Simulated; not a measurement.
SnS2: Electric field gradients

The cell is a structure deposited in the COD, ions relaxed with PBE at fixed cell.

```xyz
3
Lattice="3.6050 0.0000 0.0000 -1.8025 3.1220 0.0000 0.0000 0.0000 5.4600" Properties=species:S:1:pos:R:3 pbc="T T T"
Sn    0.0000    0.0000    0.0000
S     1.8025    1.0407    3.9787
S     0.0000    2.0813    1.4813
```

Sites (sets of like atoms) are named by element and the number of their first atom in this list.

Computed with an electronic-structure code: DFT, r2SCAN, plane waves and PAW, scalar-relativistic, 500 eV cutoff, Γ-centred 14×14×8 k-points, Fermi–Dirac smearing 0.02 eV.

C_Q = eQV_zz/h, which is 24.18 MHz for Q = 1 b and V_zz = 10²¹ V/m²; η = (V_xx − V_yy)/V_zz.

³³S: I = 3/2, Q = -69.40 mb. Quadrupole moments are those of Pyykkö's year-2017 table.

```json
{"site": "Sn", "atoms (order as listed)": "1", "first shell": "6 S at 2.55 Å", "V_zz (10²¹ V/m²)": "0.73", "η": "0.00", "C_Q (MHz)": "–"}
{"site": "S", "atoms (order as listed)": "2, 3", "first shell": "3 Sn at 2.55 Å", "V_zz (10²¹ V/m²)": "-3.58", "η": "0.00", "C_Q (MHz)": "6.01"}
```

An axis of threefold or higher order runs through Sn and S, so V_zz lies along it and η is zero.

Sn has no stable isotope with a ground-state quadrupole moment in the table, so no C_Q is given.

At this cell the r2SCAN pressure is 5 GPa, so with r2SCAN the cell would grow if it were relaxed. The largest force is 0.3 eV/Å, so the atoms aren't at the calculated equilibrium and relaxing them would move these values. Without spin–orbit coupling (the program notes it for Sn) the gradients can shift by some per cent, and by up to a factor of two, as the program warns. With these PAW files V_zz is typically within 2 to 3 % of all-electron values, but misses above 10 % occur on Sn.

The run took 13 s of wall time (13 s of CPU time) and 0.65 GiB at its peak, on 1 thread of Intel Xeon 6975P-C (Granite Rapids) (x86_64; 16 cores open to the job, memory cap 3.0 GiB, no GPU), a shared host with a load of 0.6 a core.
